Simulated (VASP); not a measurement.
# SnGe in VASP: one cell, several levels of theory, part 2 of 3

The system is zincblende SnGe, a generated structure that needn't be the ground state.

VASP 6.6.1, plane waves, PAW.

## (4) LDA at this geometry

The input, INCAR:

```
ENCUT = 520.000000
SIGMA = 0.020000
EDIFF = 1.00e-07
GGA = CA
PREC = Accurate
IBRION = -1
ISIF = 2
ISMEAR = -1
NBANDS = 21
NELM = 120
NSW = 0
LASPH = .TRUE.
LCHARG = .FALSE.
LWAVE = .FALSE.
LREAL = .FALSE.
```

The input, KPOINTS:

```
KPOINTS created by Atomic Simulation Environment
0
Gamma
8 8 8
0 0 0
```

The input, KPOINTS_OPT:

```
special points
6
Reciprocal
0.0000000000 0.0000000000 0.0000000000 1
0.5000000000 0.0000000000 0.5000000000 1
0.5000000000 0.2500000000 0.7500000000 1
0.3750000000 0.3750000000 0.7500000000 1
0.5000000000 0.5000000000 0.5000000000 1
0.6250000000 0.2500000000 0.6250000000 1
```

The input, POSCAR:

```
Sn Ge
 1.0000000000000000
     0.0000000000000000    3.0655891980195684    3.0655891980195684
     3.0655891980195684    0.0000000000000000    3.0655891980195684
     3.0655891980195684    3.0655891980195684    0.0000000000000000
 Sn  Ge
   1   1
Cartesian
  0.0000000000000000 -0.0000000000000000 -0.0000000000000000
  1.5327945990097842  1.5327945990097842  1.5327945990097842
```

The run uses the recommended LDA PAW datasets (28 valence electrons a neutral cell).

The run is started by

```
$ mpirun -np 1 vasp_std
```

Standard output, without the iteration lines:

```text
POSCAR found type information on POSCAR SnGe
 POSCAR found :  2 types and       2 ions
 LDA part: xc-table for (Slater(with rela. corr.)+CA(PZ))
 , standard interpolation
 POSCAR, INCAR and KPOINTS ok, starting setup
 FFT: planning ... GRIDC
 FFT: planning ... GRID_SOFT
 FFT: planning ... GRID
 WAVECAR not read
 entering main loop
 Start KPOINTS_OPT (optional k-point list driver)
k-point batch [1-6\6]
```

OSZICAR:

```text
N       E                     dE             d eps       ncg     rms          rms(c)
DAV:   1     0.215770323881E+03    0.21577E+03   -0.14469E+04  1324   0.275E+03
DAV:   2     0.229654417080E+02   -0.19280E+03   -0.18774E+03  1218   0.575E+02
DAV:   3    -0.846738857084E+01   -0.31433E+02   -0.31247E+02  1408   0.158E+02
DAV:   4    -0.972644514598E+01   -0.12591E+01   -0.12585E+01  1388   0.351E+01
DAV:   5    -0.976276143995E+01   -0.36316E-01   -0.36316E-01  1693   0.604E+00    0.327E+00
DAV:   6    -0.963075612978E+01    0.13201E+00   -0.10733E-01  1652   0.326E+00    0.184E+00
DAV:   7    -0.958353339959E+01    0.47223E-01   -0.81404E-02  1306   0.228E+00    0.305E-01
DAV:   8    -0.958258472579E+01    0.94867E-03   -0.96988E-03  1446   0.121E+00    0.893E-02
DAV:   9    -0.958272228220E+01   -0.13756E-03   -0.80842E-04  1361   0.278E-01    0.417E-02
DAV:  10    -0.958273446904E+01   -0.12187E-04   -0.75239E-05  1691   0.117E-01    0.781E-03
DAV:  11    -0.958273384140E+01    0.62764E-06   -0.12605E-05  1645   0.634E-02    0.329E-03
DAV:  12    -0.958273377010E+01    0.71298E-07   -0.13176E-06  1434   0.121E-02    0.941E-04
DAV:  13    -0.958273378718E+01   -0.17078E-07   -0.14632E-07  1124   0.433E-03
   1 F= -.95827338E+01 E0= -.95826058E+01  d E =-.256010E-03
       N       E                     dE             ncg
DAV:   1     0.148641288246E+03   -0.55335E+04      277
DAV:   2    -0.103842667347E+04   -0.11871E+04      252
DAV:   3    -0.123970332236E+04   -0.20128E+03      292
DAV:   4    -0.124854480904E+04   -0.88415E+01      312
DAV:   5    -0.124878916408E+04   -0.24436E+00      353
DAV:   6    -0.124879620596E+04   -0.70419E-02      320
DAV:   7    -0.124879672872E+04   -0.52276E-03      370
DAV:   8    -0.124879673118E+04   -0.24614E-05      320
DAV:   9    -0.124879673123E+04   -0.44148E-07      225
```

OUTCAR, selected sections:

```text
k-points           NKPTS =     29   k-points in BZ     NKDIM =     29   number of bands    NBANDS=     21

   NELECT =      28.0000    total number of electrons

   dimension x,y,z NGX =    32 NGY =   32 NGZ =   32
   dimension x,y,z NGXF=    64 NGYF=   64 NGZF=   64

  energy-cutoff  :      520.00
  volume of cell :       57.62
      direct lattice vectors                 reciprocal lattice vectors
     0.000000000  3.065589198  3.065589198    -0.163100783  0.163100783  0.163100783
     3.065589198  0.000000000  3.065589198     0.163100783 -0.163100783  0.163100783
     3.065589198  3.065589198  0.000000000     0.163100783  0.163100783 -0.163100783

 k-points in reciprocal lattice and weights: KPOINTS created by Atomic Simulation Env
   0.00000000  0.00000000  0.00000000       0.002
   0.12500000  0.00000000  0.00000000       0.016
   0.25000000  0.00000000  0.00000000       0.016
   0.37500000  0.00000000  0.00000000       0.016
   0.50000000  0.00000000  0.00000000       0.008
   0.12500000  0.12500000  0.00000000       0.012
   0.25000000  0.12500000  0.00000000       0.047
   0.37500000  0.12500000  0.00000000       0.047
[... 21 more k-points ...]

 E-fermi :   4.8299

 k-point     1 :       0.0000    0.0000    0.0000
  band No.  band energies     occupation
      1     -19.7303      2.00000
      2     -19.7303      2.00000
      3     -19.7303      2.00000
      4     -19.7124      2.00000
      5     -19.7124      2.00000
      6     -16.5129      2.00000
      7     -16.5129      2.00000
      8     -16.5129      2.00000
      9     -16.4699      2.00000
     10     -16.4699      2.00000
     11      -6.5340      2.00000
     12       4.0545      2.00000
     13       4.9965      0.00048
     14       4.9965      0.00048
     15       4.9965      0.00048
     16       7.3385      0.00000
     17       7.3385      0.00000
     18       7.3385      0.00000
     19      10.5329      0.00000
     20      13.6702      0.00000
     21      13.6702      0.00000

 k-point     2 :       0.1250    0.0000    0.0000
  band No.  band energies     occupation
      1     -19.7305      2.00000
      2     -19.7305      2.00000
      3     -19.7302      2.00000
      4     -19.7120      2.00000
      5     -19.7120      2.00000
      6     -16.5138      2.00000
      7     -16.5110      2.00000
      8     -16.5110      2.00000
      9     -16.4702      2.00000
     10     -16.4702      2.00000
     11      -6.3710      2.00000
     12       2.5382      2.00000
     13       4.7074      1.99562
     14       4.7074      1.99562
     15       5.4837      0.00000
     16       7.7176      0.00000
     17       7.7176      0.00000
     18       7.9599      0.00000
     19      11.3779      0.00000
     20      12.7328      0.00000
     21      12.7328      0.00000

 k-point     3 :       0.2500    0.0000    0.0000
  band No.  band energies     occupation
      1     -19.7307      2.00000
      2     -19.7307      2.00000
      3     -19.7300      2.00000
      4     -19.7112      2.00000
      5     -19.7112      2.00000
      6     -16.5160      2.00000
      7     -16.5067      2.00000
      8     -16.5067      2.00000
      9     -16.4704      2.00000
     10     -16.4704      2.00000
     11      -5.9004      2.00000
     12       0.5793      2.00000
     13       4.2236      2.00000
     14       4.2236      2.00000
     15       5.2332      0.00000
     16       8.2746      0.00000
     17       8.2746      0.00000
     18       9.6016      0.00000
     19      11.9036      0.00000
     20      12.4879      0.00000
     21      12.4879      0.00000

 k-point     4 :       0.3750    0.0000    0.0000
  band No.  band energies     occupation
      1     -19.7309      2.00000
      2     -19.7309      2.00000
      3     -19.7298      2.00000
      4     -19.7106      2.00000
      5     -19.7106      2.00000
      6     -16.5182      2.00000
      7     -16.5032      2.00000
      8     -16.5032      2.00000
      9     -16.4699      2.00000
     10     -16.4699      2.00000
     11      -5.2238      2.00000
     12      -1.0666      2.00000
     13       3.8746      2.00000
     14       3.8746      2.00000
     15       4.9379      0.00897
     16       8.4447      0.00000
     17       8.4447      0.00000
     18      11.0285      0.00000
     19      12.0517      0.00000
     20      13.4120      0.00000
     21      13.4120      0.00000

[... the tables of k-points 5 to 29 left out ...]

  Total       -0.6765525     -0.6765525     -0.6765525      0.0000000      0.0000000     -0.0000000
  in kB      -18.8122274    -18.8122274    -18.8122274      0.0000000      0.0000000     -0.0000000
  external PRESSURE =     -18.8122274 kB  Pullay stress =       0.0000000 kB

 POSITION                                       TOTAL-FORCE (eV/Angst)
 -----------------------------------------------------------------------------------
      0.00000      0.00000      0.00000        -0.000000     -0.000000     -0.000000
      1.53279      1.53279      1.53279         0.000000      0.000000      0.000000
 -----------------------------------------------------------------------------------
    total drift:                               -0.000000     -0.000000     -0.000000

  FREE ENERGIE OF THE ION-ELECTRON SYSTEM (eV)
  ---------------------------------------------------
  free  energy   TOTEN  =        -9.5827337872 eV

  energy  without entropy=       -9.5824777769  energy(sigma->0) =       -9.58260578
```

Run time: 10 s. Hardware: 1 MPI rank of Intel Xeon 6975P-C, shared host; peak memory 0.17 GiB.

The levels at the points of KPOINTS_OPT are read from vasprun.xml.

Levels at the named points, in eV from the top of band v (v: the last filled band by count, c: the next):

```
point    v−1      v      c   c+1
    Γ   0.00   0.00   0.00  2.34
    X  -2.69  -2.69   0.51  0.92
    W  -3.39  -3.33   3.60  3.61
    K  -3.73  -2.30   1.03  3.52
    L  -1.24  -1.24  -0.17  3.44
    U  -3.73  -2.30   1.03  3.52
```

At the LDA level the bands overlap by 0.17 eV: a metal or semimetal. Pressure: -1.88 GPa; the forces vanish within 0.01 eV/Å.

## (5) PBEsol at this geometry

Changes to INCAR since step 4:

```diff
@@ -3,3 +3,3 @@
 EDIFF = 1.00e-07
-GGA = CA
+GGA = PS
 PREC = Accurate
```

KPOINTS is that of step 4.

KPOINTS_OPT is that of step 4.

POSCAR is that of step 4.

The run uses the recommended PBE PAW datasets (28 valence electrons a neutral cell).

The run is started by

```
$ mpirun -np 1 vasp_std
```

Standard output, without the iteration lines:

```text
POSCAR found type information on POSCAR SnGe
 POSCAR found :  2 types and       2 ions
 -----------------------------------------------------------------------------
|                                                                             |
|                                                                             |
|     You enforced a specific xc type in the INCAR file but a different       |
|     I HOPE YOU KNOW WHAT YOU ARE DOING!                                     |
|                                                                             |
 -----------------------------------------------------------------------------

 LDA part: xc-table for (Slater+PW92), standard interpolation
 POSCAR, INCAR and KPOINTS ok, starting setup
 FFT: planning ... GRIDC
 FFT: planning ... GRID_SOFT
 FFT: planning ... GRID
 WAVECAR not read
 entering main loop
 Start KPOINTS_OPT (optional k-point list driver)
k-point batch [1-6\6]
```

OSZICAR:

```text
N       E                     dE             d eps       ncg     rms          rms(c)
DAV:   1     0.214522283786E+03    0.21452E+03   -0.14404E+04  1324   0.278E+03
DAV:   2     0.231529383383E+02   -0.19137E+03   -0.18634E+03  1228   0.576E+02
DAV:   3    -0.797355292471E+01   -0.31126E+02   -0.30944E+02  1398   0.157E+02
DAV:   4    -0.922100068508E+01   -0.12474E+01   -0.12469E+01  1403   0.350E+01
DAV:   5    -0.925747073093E+01   -0.36470E-01   -0.36469E-01  1694   0.607E+00    0.325E+00
DAV:   6    -0.913795920767E+01    0.11951E+00   -0.10589E-01  1670   0.359E+00    0.183E+00
DAV:   7    -0.909853059004E+01    0.39429E-01   -0.83261E-02  1370   0.282E+00    0.314E-01
DAV:   8    -0.909828363528E+01    0.24695E-03   -0.10675E-02  1361   0.129E+00    0.860E-02
DAV:   9    -0.909859607672E+01   -0.31244E-03   -0.88304E-04  1433   0.276E-01    0.443E-02
DAV:  10    -0.909865950053E+01   -0.63424E-04   -0.12328E-04  1357   0.143E-01    0.856E-03
DAV:  11    -0.909866185928E+01   -0.23587E-05   -0.21601E-05  1661   0.787E-02    0.464E-03
DAV:  12    -0.909866236698E+01   -0.50770E-06   -0.26013E-06  1462   0.179E-02    0.118E-03
DAV:  13    -0.909866252326E+01   -0.15628E-06   -0.27679E-07  1236   0.597E-03    0.564E-04
DAV:  14    -0.909866251170E+01    0.11564E-07   -0.18437E-08   739   0.172E-03
   1 F= -.90986625E+01 E0= -.90985422E+01  d E =-.240707E-03
       N       E                     dE             ncg
DAV:   1     0.177164610955E+03   -0.55050E+04      282
DAV:   2    -0.100374975518E+04   -0.11809E+04      252
DAV:   3    -0.120615193713E+04   -0.20240E+03      287
DAV:   4    -0.121500587918E+04   -0.88539E+01      312
DAV:   5    -0.121525228588E+04   -0.24641E+00      348
DAV:   6    -0.121525965846E+04   -0.73726E-02      320
DAV:   7    -0.121526023809E+04   -0.57963E-03      375
DAV:   8    -0.121526024098E+04   -0.28909E-05      320
DAV:   9    -0.121526024103E+04   -0.46326E-07      212
```

OUTCAR, selected sections:

```text
k-points           NKPTS =     29   k-points in BZ     NKDIM =     29   number of bands    NBANDS=     21

   NELECT =      28.0000    total number of electrons

   dimension x,y,z NGX =    32 NGY =   32 NGZ =   32
   dimension x,y,z NGXF=    64 NGYF=   64 NGZF=   64

  energy-cutoff  :      520.00
  volume of cell :       57.62
      direct lattice vectors                 reciprocal lattice vectors
     0.000000000  3.065589198  3.065589198    -0.163100783  0.163100783  0.163100783
     3.065589198  0.000000000  3.065589198     0.163100783 -0.163100783  0.163100783
     3.065589198  3.065589198  0.000000000     0.163100783  0.163100783 -0.163100783

 k-points in reciprocal lattice and weights: KPOINTS created by Atomic Simulation Env
   0.00000000  0.00000000  0.00000000       0.002
   0.12500000  0.00000000  0.00000000       0.016
   0.25000000  0.00000000  0.00000000       0.016
   0.37500000  0.00000000  0.00000000       0.016
   0.50000000  0.00000000  0.00000000       0.008
   0.12500000  0.12500000  0.00000000       0.012
   0.25000000  0.12500000  0.00000000       0.047
   0.37500000  0.12500000  0.00000000       0.047
[... 21 more k-points ...]

 E-fermi :   5.0056

 k-point     1 :       0.0000    0.0000    0.0000
  band No.  band energies     occupation
      1     -19.4257      2.00000
      2     -19.4257      2.00000
      3     -19.4257      2.00000
      4     -19.4078      2.00000
      5     -19.4078      2.00000
      6     -16.3704      2.00000
      7     -16.3704      2.00000
      8     -16.3704      2.00000
      9     -16.3284      2.00000
     10     -16.3284      2.00000
     11      -6.3918      2.00000
     12       4.2983      2.00000
     13       5.1229      0.00564
     14       5.1229      0.00564
     15       5.1229      0.00564
     16       7.4751      0.00000
     17       7.4751      0.00000
     18       7.4751      0.00000
     19      10.6709      0.00000
     20      13.7313      0.00000
     21      13.7313      0.00000

 k-point     2 :       0.1250    0.0000    0.0000
  band No.  band energies     occupation
      1     -19.4259      2.00000
      2     -19.4259      2.00000
      3     -19.4257      2.00000
      4     -19.4074      2.00000
      5     -19.4074      2.00000
      6     -16.3714      2.00000
      7     -16.3685      2.00000
      8     -16.3685      2.00000
      9     -16.3287      2.00000
     10     -16.3287      2.00000
     11      -6.2283      2.00000
     12       2.7186      2.00000
     13       4.8335      1.99963
     14       4.8335      1.99963
     15       5.6622      0.00000
     16       7.8555      0.00000
     17       7.8556      0.00000
     18       8.1078      0.00000
     19      11.5194      0.00000
     20      12.8088      0.00000
     21      12.8088      0.00000

 k-point     3 :       0.2500    0.0000    0.0000
  band No.  band energies     occupation
      1     -19.4262      2.00000
      2     -19.4262      2.00000
      3     -19.4254      2.00000
      4     -19.4066      2.00000
      5     -19.4066      2.00000
      6     -16.3736      2.00000
      7     -16.3642      2.00000
      8     -16.3642      2.00000
      9     -16.3289      2.00000
     10     -16.3289      2.00000
     11      -5.7561      2.00000
     12       0.7393      2.00000
     13       4.3490      2.00000
     14       4.3490      2.00000
     15       5.4108      0.00000
     16       8.4110      0.00000
     17       8.4110      0.00000
     18       9.7696      0.00000
     19      12.0304      0.00000
     20      12.5681      0.00000
     21      12.5681      0.00000

 k-point     4 :       0.3750    0.0000    0.0000
  band No.  band energies     occupation
      1     -19.4264      2.00000
      2     -19.4264      2.00000
      3     -19.4252      2.00000
      4     -19.4058      2.00000
      5     -19.4058      2.00000
      6     -16.3758      2.00000
      7     -16.3607      2.00000
      8     -16.3607      2.00000
      9     -16.3283      2.00000
     10     -16.3283      2.00000
     11      -5.0761      2.00000
     12      -0.9174      2.00000
     13       3.9997      2.00000
     14       3.9997      2.00000
     15       5.1146      0.00856
     16       8.5723      0.00000
     17       8.5723      0.00000
     18      11.1727      0.00000
     19      12.2062      0.00000
     20      13.5066      0.00000
     21      13.5066      0.00000

[... the tables of k-points 5 to 29 left out ...]

  Total       -0.1610230     -0.1610230     -0.1610230     -0.0000000      0.0000000     -0.0000000
  in kB       -4.4774074     -4.4774074     -4.4774074     -0.0000000      0.0000000     -0.0000000
  external PRESSURE =      -4.4774074 kB  Pullay stress =       0.0000000 kB

 POSITION                                       TOTAL-FORCE (eV/Angst)
 -----------------------------------------------------------------------------------
      0.00000      0.00000      0.00000        -0.000000     -0.000000     -0.000000
      1.53279      1.53279      1.53279         0.000000      0.000000      0.000000
 -----------------------------------------------------------------------------------
    total drift:                               -0.000001     -0.000001     -0.000001

  FREE ENERGIE OF THE ION-ELECTRON SYSTEM (eV)
  ---------------------------------------------------
  free  energy   TOTEN  =        -9.0986625117 eV

  energy  without entropy=       -9.0984218045  energy(sigma->0) =       -9.09854216
```

It took 13 s on 1 MPI rank of Intel Xeon 6975P-C, shared host; peak memory 0.2 GiB.

The levels at the points of KPOINTS_OPT are read from vasprun.xml.

Near the gap, in eV above the top of the last filled band v; c is the band after it:

```
point    v−1      v      c   c+1
    Γ   0.00   0.00   0.00  2.35
    X  -2.70  -2.70   0.52  0.92
    W  -3.40  -3.35   3.64  3.66
    K  -3.74  -2.31   1.04  3.54
    L  -1.25  -1.25  -0.12  3.43
    U  -3.74  -2.31   1.04  3.54
```

With PBEsol the last filled band overlaps the next by 0.12 eV, so there is no gap. The pressure is -0.45 GPa; the forces vanish within 0.01 eV/Å.

(Part 2 of 3 ends here.)
